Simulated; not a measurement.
# linear Pb chain: how converged is the conductance?

How cheap may the settings be?

Main program and level: unnamed code; DFT PBE, plane waves, PAW; relaxation of a chain's period, in the first sound run; inputs show where later runs differ.

## Step 1: The starting structure

The cell holds 1 atom: 1 Pb. Its edges and angles: a = 7.500 Å, b = 7.500 Å, c = 2.716 Å, α = 90.0°, β = 90.0°, γ = 90.0°. Vacuum lies along a and b. The structure's axis is c.

## Step 2: Relaxing the period

Band widths follow the bond lengths, so the chain is relaxed first. The atoms and the third cell vector are free; the box across stays fixed as vacuum. Moments are seeded so that a magnetic state can form if it lies lower. A Fermi-Dirac smearing is set since the result may be a metal. The pressure printed is a third of the stress's trace over the whole box, vacuum included; only the stress along the axis is relaxed.

Input file input.yaml:

```yaml
crystal:
  lattice:
    - [7.5, 0.0, 0.0]
    - [0.0, 7.5, 0.0]
    - [0.0, 0.0, 2.7156]
  atoms:
    - { symbol: Pb, position: [0.5, 0.5, 0.0], spin: 0.5 }
magnetization:
  spin_polarized: true
kpoints:
  mp_grid: { grid: [1, 1, 30] }
scf:
  occupations: { method: fermi_dirac, width: 0.05 }
hamiltonian:
  xc: pbe
relax:
  cell: { fix: [a, b, alpha, beta, gamma] }
  max_steps: 60
```

The run is started by

```
$ dft run input.yaml --threads 4 --pin off --max-ram 8192MiB --backend cpu --events-out ev --progress --plain --runs-dir out
```

Numbers of over 12 decimals in the logs are rounded to 6 here.

Output:

```text
Engine: dft, aarch64-unknown-linux-gnu
Pseudopotentials: kind: paw
Pseudopotential: Pb, paw, valence charge 14, recommended cutoff 420 eV (normal), Pb.paw
Functional definition: PBE
  parameter kappa = 0.804
  parameter beta = 0.066725
  exchange = pbe_x(kappa = kappa, mu = beta*pi^2/3)
  correlation = pbe_c(beta = beta)
Crystal: 1 atoms, lattice volume = 152.752 Å³
Basis set: ecut = 420 eV, 3033 PW (Γ), exchange–correlation on 108×108×40 points (8 copies of the dense FFT grid, shifted against one another)
Bands: 12, of which v1, the nominal top of the filled ones, is band 7 counted from 1 (6 counted from 0)
Symmetry: 16 space group operations
Space group: P4/mmm (ITA 123), of the structure as read, at distance tolerance 5.3e-5 Å
Magnetic group: BNS 123.339 (UNI 999), of the structure as read, at distance tolerance 5.3e-5 Å
k-points: 16 of 30
Non-local potential: Pb, projectors of the file, l = 0: 2, l = 1: 2, l = 2: 2, l = 3: 2
PAW form: soft (Blöchl's): semilocal exchange-correlation on the pseudo side does not see the compensation charge
PAW one-centre angular grid: Pb, 590 points (default); XC on 64 Gauss nodes
Initial density: superposition of atomic densities (neutral atoms: chi_scale 0, normalization atom)
Starting moments: Σ|m| = 0.5 μB on 1 of 1 site
Initial wavefunctions: pseudopotential atomic-orbital guess
Functional: x = pbe(κ = 0.804, μ = 0.219515), c = pbe(β = 0.066725)
iter 1 solved again at ethr=9.64e-4 eV; its pass at ethr=3.10e-3 eV (dr2=1.35e-1 eV) is discarded
SCF iter   1: F=—  HF=-11905.022314 eV  |F-HF|=—  |Δ(HF+E_count)|=         —  Δρ=9.67e-3 (↑9.67e-3 ↓8.80e-3)  dr2=1.36e-1  dr2_m=1.03e-1  M=0.059 μB ∫|m|=0.059 μB  β_m=0.30  ethr=9.64e-4  ⟨swp⟩=1.2  Hψ=3400  notcnv=0
preconditioner: auto → none  [insulator: Δε(μ)=0.178 eV  Ē_g=7.135 eV  σ=0.050 eV  W_gap=0.51  n_scr=12 (ndim 8)  ℏωp=5.0 eV  f_vac=0.596  D(μ)=0.93/eV (n_scr^D=4)  ε∞_Penn≈1.5]
SCF iter   2: F=—  HF=-11905.000939 eV  |F-HF|=—  |Δ(HF+E_count)|=   2.14e-2  Δρ=6.67e-3 (↑6.67e-3 ↓6.22e-3)  dr2=4.97e-2  dr2_m=5.17e-2  M=0.048 μB ∫|m|=0.048 μB  β_m=0.30  ethr=9.64e-4  ⟨swp⟩=2.2  Hψ=472  notcnv=0
SCF iter   3: F=—  HF=-11904.990061 eV  |F-HF|=—  |Δ(HF+E_count)|=   1.09e-2  Δρ=4.46e-3 (↑4.20e-3 ↓4.46e-3)  dr2=8.03e-4  dr2_m=2.60e-2  M=0.040 μB ∫|m|=0.040 μB  β_m=0.30  ethr=3.55e-4  ⟨swp⟩=3.2  Hψ=786  notcnv=0
SCF iter   4: F=—  HF=-11904.993681 eV  |F-HF|=—  |Δ(HF+E_count)|=   3.62e-3  Δρ=3.12e-3 (↑3.00e-3 ↓3.12e-3)  dr2=1.67e-4  dr2_m=1.30e-2  M=0.033 μB ∫|m|=0.033 μB  β_m=0.30  ethr=5.73e-6  ⟨swp⟩=1.6  Hψ=449  notcnv=0
SCF iter   5: F=—  HF=-11904.995570 eV  |F-HF|=—  |Δ(HF+E_count)|=   1.89e-3  Δρ=2.18e-3 (↑2.15e-3 ↓2.18e-3)  dr2=1.59e-6  dr2_m=6.56e-3  M=0.027 μB ∫|m|=0.027 μB  β_m=0.30  ethr=1.20e-6  ⟨swp⟩=2.3  Hψ=564  notcnv=0
SCF iter   6: F=—  HF=-11904.996504 eV  |F-HF|=—  |Δ(HF+E_count)|=   9.34e-4  Δρ=1.54e-3 (↑1.54e-3 ↓1.54e-3)  dr2=5.78e-8  dr2_m=3.31e-3  M=0.022 μB ∫|m|=0.023 μB  β_m=0.30  ethr=1.13e-8  ⟨swp⟩=2.6  Hψ=653  notcnv=0
SCF iter   7: F=—  HF=-11904.996996 eV  |F-HF|=—  |Δ(HF+E_count)|=   4.92e-4  Δρ=1.09e-3 (↑1.09e-3 ↓1.09e-3)  dr2=2.23e-8  dr2_m=1.67e-3  M=0.019 μB ∫|m|=0.019 μB  β_m=0.30  ethr=4.13e-10  ⟨swp⟩=3.7  Hψ=826  notcnv=0
Mixer restart at iter 7: flushing history
spin-set hold released at iteration 7 (site moments contracting): the magnetisation degrees of freedom join the quasi-Newton model from the next iteration; the mixer history was flushed
SCF iter   8: F=—  HF=-11904.997259 eV  |F-HF|=—  |Δ(HF+E_count)|=   2.63e-4  Δρ=7.78e-4 (↑7.78e-4 ↓7.78e-4)  dr2=1.18e-8  dr2_m=8.47e-4  M=0.015 μB ∫|m|=0.015 μB  β_m=0.65  ethr=1.59e-10  ⟨swp⟩=3.2  Hψ=736  notcnv=0
SCF iter   9: F=—  HF=-11904.997586 eV  |F-HF|=—  |Δ(HF+E_count)|=   3.27e-4  Δρ=4.04e-5 (↑4.04e-5 ↓4.04e-5)  dr2=2.10e-10  dr2_m=2.28e-6  M=0.005 μB ∫|m|=0.005 μB  β_m=0.82  ethr=8.46e-11  ⟨swp⟩=3.9  Hψ=920  notcnv=0
SCF iter  10: F=—  HF=-11904.997594 eV  |F-HF|=—  |Δ(HF+E_count)|=   7.80e-6  Δρ=2.15e-5 (↑2.15e-5 ↓2.15e-5)  dr2=5.56e-11  dr2_m=6.46e-7  M=0.003 μB ∫|m|=0.003 μB  β_m=0.91  ethr=1.50e-12  ⟨swp⟩=5.3  Hψ=1270  notcnv=0
SCF iter  11: F=—  HF=-11904.997598 eV  |F-HF|=—  |Δ(HF+E_count)|=   4.35e-6  Δρ=7.83e-7 (↑7.83e-7 ↓6.08e-7)  dr2=5.19e-10  dr2_m=5.77e-10  M=0.000 μB ∫|m|=0.000 μB  β_m=0.96  ethr=1.00e-12  ⟨swp⟩=5.3  Hψ=1286  notcnv=0
SCF iter  12: F=-11904.997598 eV  HF=-11904.997598 eV  |F-HF|=5.37e-10  |Δ(HF+E_count)|=   2.53e-9  Δρ=3.37e-7 (↑2.84e-7 ↓3.37e-7)  dr2=6.11e-10  dr2_m=1.11e-11  M=0.000 μB ∫|m|=0.000 μB  ethr=1.00e-12  ⟨swp⟩=3.4  Hψ=980  notcnv=0
WARN: the starting moments were not kept: the SCF closed with an absolute magnetisation of 8.0e-6 μB, where they sum to 0.5 μB in size (1 site). That is at most 0.1 of that sum. Measured as dr2_m measures the in/out step, that magnetisation stands 3.7e-12 eV from none, at or under the dr2_threshold of 1.0e-7 eV: it is no larger than a step whose dr2_m would equal this threshold. The system may hold no moment; this SC [...]
SCF 1 converged in 12 iterations: F = -11904.997598 eV  dr2 = 6.11e-10
  greatest PAW one-centre occupation: 0.979 electrons in one spin orbital (limit 2), on the Pb atom at site 0 (counted from 0), in its partial waves of l = 2
relax step   1: F+E_penalty+E_count = -11904.99759809 eV  Δ(F+E_penalty+E_count) = +0.000e0 eV  max|allowed force component| = 0.000e0 eV/Å  Δτ_max = 0.0000 Å  P = +1.337 GPa  Ω = 152.752 Å³  fix = [a, b, alpha, beta, gamma]  reactions: a +0.290, b +0.290 GPa  (12 SCF iters, dr2 threshold 1.00e-7 eV, accepted)
Crystal: 1 atoms, lattice volume = 160.199 Å³
Basis set: ecut = 420 eV, 3145 PW (Γ), exchange–correlation on 108×108×40 points (8 copies of the dense FFT grid, shifted against one another)
Initial density: handed on by an earlier stage of this run
Starting moments: Σ|m| = 0.5 μB on 1 of 1 site; this step starts from the density that it was given
Initial wavefunctions: those handed on with the density
iter 1 solved again at ethr=1.75e-5 eV; its pass at ethr=3.10e-3 eV (dr2=2.45e-3 eV) is discarded
SCF iter   1: F=—  HF=-11905.079591 eV  |F-HF|=—  |Δ(HF+E_count)|=         —  Δρ=6.10e-4 (↑6.10e-4 ↓5.77e-4)  dr2=2.60e-3  dr2_m=1.39e-4  M=-0.008 μB ∫|m|=0.008 μB  β_m=0.30  ethr=1.75e-5  ⟨swp⟩=1.8  Hψ=3478  notcnv=0
preconditioner: auto → none  [insulator: Δε(μ)=0.215 eV  Ē_g=17.741 eV  σ=0.050 eV  W_gap=0.67  n_scr=12 (ndim 8)  ℏωp=11.0 eV  f_vac=0.623  D(μ)=1.34/eV (n_scr^D=8)  ε∞_Penn≈1.4]
[...]
iter 5 did not close the SCF: its close was put off for a magnetic moment that had not settled (scf_convergence_deferred on its scf_iter line)
SCF iter   5: F=-11905.084600 eV  HF=-11905.084600 eV  |F-HF|=4.19e-8  |Δ(HF+E_count)|=   1.02e-7  Δρ=4.45e-6 (↑3.75e-6 ↓4.45e-6)  dr2=9.95e-8  dr2_m=8.05e-9  M=-0.000 μB ∫|m|=0.000 μB  β_m=0.80  ethr=7.14e-10  ⟨swp⟩=4.7  Hψ=1230  notcnv=0
iter 6 did not close the SCF: its close was put off for a magnetic moment that had not settled (scf_convergence_deferred on its scf_iter line)
SCF iter   6: F=-11905.084600 eV  HF=-11905.084600 eV  |F-HF|=3.82e-9  |Δ(HF+E_count)|=   9.14e-9  Δρ=1.82e-6 (↑1.22e-6 ↓1.82e-6)  dr2=7.07e-9  dr2_m=2.71e-9  M=-0.000 μB ∫|m|=0.000 μB  β_m=0.90  ethr=7.10e-10  ⟨swp⟩=2.1  Hψ=1286  notcnv=0
iter 7 did not close the SCF: its close was put off for a magnetic moment that had not settled (scf_convergence_deferred on its scf_iter line)
SCF iter   7: F=-11905.084600 eV  HF=-11905.084600 eV  |F-HF|=8.22e-10  |Δ(HF+E_count)|=   1.16e-8  Δρ=5.73e-7 (↑5.47e-7 ↓5.73e-7)  dr2=2.48e-10  dr2_m=4.17e-10  M=-0.000 μB ∫|m|=0.000 μB  β_m=0.95  ethr=5.05e-11  ⟨swp⟩=1.8  Hψ=1144  notcnv=0
SCF iter   8: F=-11905.084600 eV  HF=-11905.084600 eV  |F-HF|=1.64e-11  |Δ(HF+E_count)|=   2.06e-9  Δρ=8.15e-8 (↑6.93e-8 ↓8.15e-8)  dr2=1.96e-12  dr2_m=8.08e-12  M=-0.000 μB ∫|m|=0.000 μB  ethr=1.77e-12  ⟨swp⟩=1.0  Hψ=1172  notcnv=0
the starting moments were not kept: the SCF closed with an absolute magnetisation of 1.0e-5 μB, where they sum to 0.5 μB in size (1 site). That is at most 0.1 of that sum. Measured as dr2_m measures the in/out step, that magnetisation stands 1.1e-11 eV from none, at or under the dr2_threshold of 1.0e-7 eV: it is no larger than a step whose dr2_m would equal this threshold.
SCF 3 converged in 8 iterations: F = -11905.084600 eV  dr2 = 1.96e-12
relax step   3: F+E_penalty+E_count = -11905.08460008 eV  Δ(F+E_penalty+E_count) = -5.375e-3 eV  max|allowed force component| = 0.000e0 eV/Å  Δτ_max = 0.0000 Å  P = +0.311 GPa  Ω = 161.922 Å³  energy of the carried Pulay correction = -2.682e-4 eV  fix = [a, b, alpha, beta, gamma]  reactions: a +0.283, b +0.283 GPa  (8 SCF iters, dr2 threshold 1.00e-7 eV, accepted)
[...]
relax step   4: F+E_penalty+E_count = -11905.08720929 eV  Δ(F+E_penalty+E_count) = -2.609e-3 eV  max|allowed force component| = 0.000e0 eV/Å  Δτ_max = 0.0000 Å  P = +0.186 GPa  Ω = 164.197 Å³  energy of the carried Pulay correction = -3.313e-4 eV  fix = [a, b, alpha, beta, gamma]  reactions: a +0.277, b +0.277 GPa  (8 SCF iters, dr2 threshold 1.00e-7 eV, accepted)
Initial wavefunctions: pseudopotential atomic-orbital guess (no wavefunctions were taken with the density)
iter 1 solved again at ethr=4.55e-7 eV; its pass at ethr=3.10e-3 eV (dr2=6.36e-5 eV) is discarded
SCF iter   1: F=—  HF=-11905.087481 eV  |F-HF|=—  |Δ(HF+E_count)|=         —  Δρ=2.06e-5 (↑2.06e-5 ↓2.06e-5)  dr2=5.03e-7  dr2_m=1.72e-12  M=-0.000 μB ∫|m|=0.000 μB  β_m=0.30  ethr=4.55e-7  ⟨swp⟩=3.1  Hψ=3816  notcnv=0
preconditioner: auto → none  [insulator: Δε(μ)=0.245 eV  Ē_g=17.510 eV  σ=0.050 eV  W_gap=0.78  n_scr=12 (ndim 8)  ℏωp=10.8 eV  f_vac=0.620  D(μ)=1.39/eV (n_scr^D=8)  ε∞_Penn≈1.4]
SCF iter   2: F=—  HF=-11905.087483 eV  |F-HF|=—  |Δ(HF+E_count)|=   1.65e-6  Δρ=1.38e-5 (↑1.38e-5 ↓1.38e-5)  dr2=1.95e-7  dr2_m=1.23e-12  M=-0.000 μB ∫|m|=0.000 μB  β_m=0.53  ethr=3.59e-9  ⟨swp⟩=2.6  Hψ=627  notcnv=0
SCF iter   3: F=—  HF=-11905.087487 eV  |F-HF|=—  |Δ(HF+E_count)|=   4.41e-6  Δρ=2.45e-6 (↑2.44e-6 ↓2.45e-6)  dr2=5.78e-9  dr2_m=3.11e-13  M=-0.000 μB ∫|m|=0.000 μB  β_m=0.56  ethr=1.40e-9  ⟨swp⟩=3.0  Hψ=622  notcnv=0
SCF iter   4: F=—  HF=-11905.087488 eV  |F-HF|=—  |Δ(HF+E_count)|=   8.82e-7  Δρ=2.99e-7 (↑2.94e-7 ↓2.99e-7)  dr2=1.70e-10  dr2_m=1.12e-13  M=-0.000 μB ∫|m|=0.000 μB  β_m=0.63  ethr=4.13e-11  ⟨swp⟩=3.0  Hψ=674  notcnv=0
SCF iter   5: F=—  HF=-11905.087495 eV  |F-HF|=—  |Δ(HF+E_count)|=   7.25e-6  Δρ=6.24e-8 (↑6.10e-8 ↓6.24e-8)  dr2=1.75e-11  dr2_m=4.25e-14  M=-0.000 μB ∫|m|=0.000 μB  β_m=0.66  ethr=1.21e-12  ⟨swp⟩=3.8  Hψ=733  notcnv=0
SCF iter   6: F=-11905.087495 eV  HF=-11905.087495 eV  |F-HF|=5.28e-11  |Δ(HF+E_count)|=  5.18e-10  Δρ=1.71e-8 (↑1.66e-8 ↓1.71e-8)  dr2=1.53e-12  dr2_m=1.76e-14  M=-0.000 μB ∫|m|=0.000 μB  ethr=1.00e-12  ⟨swp⟩=5.3  Hψ=1293  notcnv=0
the starting moments were not kept: the SCF closed with an absolute magnetisation of 5.5e-7 μB, where they sum to 0.5 μB in size (1 site). That is at most 0.1 of that sum. Measured as dr2_m measures the in/out step, that magnetisation stands 1.8e-14 eV from none, at or under the dr2_threshold of 1.0e-11 eV: it is no larger than a step whose dr2_m would equal this threshold.
SCF 5 converged in 6 iterations: F = -11905.087495 eV  dr2 = 1.53e-12
relax step   5: F+E_penalty+E_count = -11905.08749513 eV  Δ(F+E_penalty+E_count) = -2.858e-4 eV  max|allowed force component| = 0.000e0 eV/Å  Δτ_max = 0.0000 Å  P = +0.186 GPa  Ω = 164.197 Å³  fix = [a, b, alpha, beta, gamma]  reactions: a +0.277, b +0.277 GPa  stress off target by 2.91e-3 GPa on what of the cell is left free  SCF on the basis re-selected at this cell (its energy is not comparable with the rows above)  (6 SCF iters)
basis re-selected at this cell: Δ(F+E_penalty+E_count) = -2.858e-4 eV, ΔP = +0.000 GPa vs the last step (what re-selecting the basis moved, of the pressure what is left beyond the Pulay correction that the steps carried, after the strain that the cell walked since its last selection, with what the two solves' SCF thresholds leave and, on support functions, any second-order correction that the steps lacked; it is no measure of the basis error at this ecutwfc). This SCF's stress stands 2.91e-3 GPa from its target on what of the cell is left free (relax.cell.stress_tol is 5.00e-2 GPa) and its largest allowed force component is 0.00e0 eV/Å (relax.f_tol is 1.00e-2 eV/Å): [rest of the remark cut]
SCF converged after 6 iterations
Magnetization: -0.0000 μB (7.0000 up, 7.0000 down)
Absolute magnetization: 0.0000 μB (∫|ρ↑−ρ↓|, with the PAW one-centre terms)
Spin contamination: 0.0000 ħ² per cell (⟨S²⟩ above its minimum at these occupations)
Per-site moments (μB) at R_I (Å): [(-1.6327059016892974e-7, 1.204115)]
Free energy (F): -11905.087495 eV
Harris-Foulkes:  -11905.087495 eV  (|F-HF|=5.28e-11)
Internal energy: -11905.075672 eV  (E = F + TS)
E sigma→0 (E₀):  -11905.081584 eV
Entropy (-TS):   -0.011823 eV (-11.823 meV/atom)
Fermi energy:    -1.293028 eV
--- Per-component energies (eV) ---
  E_band       = -203.963844
  E_kinetic    = 288.437205
  E_local      = -2525.919939  (includes V_loc(G=0)·N_el)
  E_nonlocal   = 349.482322
  E_hartree    = 1074.962952
  E_xc         = -219.146754
  E_vxc        = -130.238161  (∫ρ·V_xc dr)
  E_paw        = -10406.067035  (= ΣΔE_a)
  E_vpaw       = -335.651219  (= ΣTr[D̂ρ^β])
  E_aug_tail   = 0.000048  (compensation charges beyond the density's cutoff)
  E_ewald      = -466.824473
  E_smearing   = -0.011823  (= −TS)
  E_closure    = 0.000000  (closes the sum)
  Σ components = -11905.087495   (vs F -11905.087495, Δ=0.00e0)
--- Forces (eV/Å), atoms counted from 1 ---
  atom   1  Pb     0.00000000     0.00000000     0.00000000
  max |Σ_I F_I| component: 1.26e-29 eV/Å
--- Stress (GPa, compression-positive) ---
        0.277297       0.000000       0.000000
        0.000000       0.277297       0.000000
        0.000000       0.000000       0.002906
  P = ⅓ Tr σ = 0.1858 GPa (1.858 kbar)
--- Relaxed structure (4 steps of the walk, 4 accepted, 1 SCFs on fresh bases) ---
  F+E_penalty+E_count = -11905.08749513 eV   max|allowed force component| = 0.000e0 eV/Å   (the final SCF, on the basis selected at the relaxed cell)
  cell:  # Å, volume = 164.1975 Å³
    - [7.5, 0, 0]
    - [0, 7.5, 0]
    - [0, 0, 2.919066]
  atoms:
    - { symbol: Pb, position: [0.5, 0.5, 0] }
```

It took 7.7 s on 4 threads of Arm Neoverse V1, shared host; peak memory 0.41 GiB.

The steps of the relaxation:

```
step  energy less that of the first step (eV)  largest force component (eV/Å)  pressure (GPa)  volume (Å³)
   1                                   0.0000                          0.0000            1.34       152.75
   2                                  -0.0816                          0.0000            0.41       160.20
   3                                  -0.0870                          0.0000            0.31       161.92
   4                                  -0.0896                          0.0000            0.19       164.20
  5*                                  -0.0899                          0.0000            0.19       164.20
```

Relaxation steps marked * repeat the geometry before them on a plane-wave basis chosen anew for their cell, so energy and pressure can jump there.

```
cell as run  before  after  change
      c (Å)   2.716  2.919  +7.5 %
```

Final coordinates:

```xyz
1
Lattice="7.5000 0.0000 0.0000 0.0000 7.5000 0.0000 0.0000 0.0000 2.9191" Properties=species:S:1:pos:R:3
Pb    3.7500    3.7500    0.0000
```

Numbers from this step:

| Quantity | Value |
| --- | --- |
| energy at zero smearing | -11905.0816 eV |
| cell length along the wire | 2.919 Å |

The cell's length comes to 2.919 Å with no moment.

(Continued in part 2 of 5.)

[Logs are printed without paths, hosts, clocks, repeated set-up lines and the standing remarks that a program may print on its own settings, such as how far it seeks lower states.]

[Hosts, paths, dates, database ids (printed as entryN), source tags and the programs' standing remarks are cut or masked in the printed files.]
